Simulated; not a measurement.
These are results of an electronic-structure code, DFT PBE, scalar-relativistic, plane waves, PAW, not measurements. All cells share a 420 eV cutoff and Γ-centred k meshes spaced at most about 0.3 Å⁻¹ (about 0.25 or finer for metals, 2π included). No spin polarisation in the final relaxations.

Temperature and zero-point effects are left out.

Two relaxed structures of Zn₂SiN:

A.

```xyz
4
Lattice="3.0181 0.0000 0.0000 0.0000 3.0181 0.0000 0.0000 0.0000 6.5616" Properties=species:S:1:pos:R:3 pbc="T T T"
Zn    1.5090    0.0000    4.5131
Zn    0.0000    1.5090    2.0485
Si    1.5090    1.5090    0.0000
N     0.0000    0.0000    3.2808
```

B.

```xyz
4
Lattice="3.4061 0.0000 0.0000 0.0000 3.4061 0.0000 0.0000 0.0000 4.8007" Properties=species:S:1:pos:R:3 pbc="T T T"
Zn    0.0000    0.0000    2.4004
Zn    1.7030    1.7030    0.0000
Si    0.0000    0.0000    0.0000
N     1.7030    1.7030    2.4004
```

Question: Which form is favoured at zero pressure, and by what margin per atom?

Answer: A is lower, by 0.50 eV/atom. A has space group P-4m2 (No. 115), 14.9 Å³/atom and no gap on its mesh; B has space group P4/mmm (No. 123), 13.9 Å³/atom and no gap. Counting Si or Zn atoms around N (for each partner element, those within 1.25 times its shortest distance or 1.15 times the sum of covalent radii, where it is the nearest in units of that sum or under 1.3; the shortest distance is added where it exceeds 1.18 times the sum of covalent radii), A has N 4 and B has N 6 from 2.4 Å. The lower one is the more open, so pressure narrows the difference. Even the lower one lies +0.41 eV/atom against the reference forms of the elements (uncorrected), so neither is stable at this level. Both come from invented guesses.

In P-4m2, P4/mmm an odd number of electrons in the primitive cell allows no gap without spin; a larger cell or a magnetic state could open one. Cells relaxed within their symmetry can be saddle points.

Of two of the runs behind this (PBE cell relaxation; inputs of 4 atoms), the shorter needed 3.2 min of wall time and the longer 7 min, on one thread of Intel Xeon at 2.5 GHz (Skylake/Cascade Lake). Launch command: `dft run input.yaml --threads 1 --pin off --max-ram 2560MiB --backend cpu --events-out ev --progress --plain --runs-dir out`. The hosts were shared, and the program was a development build.
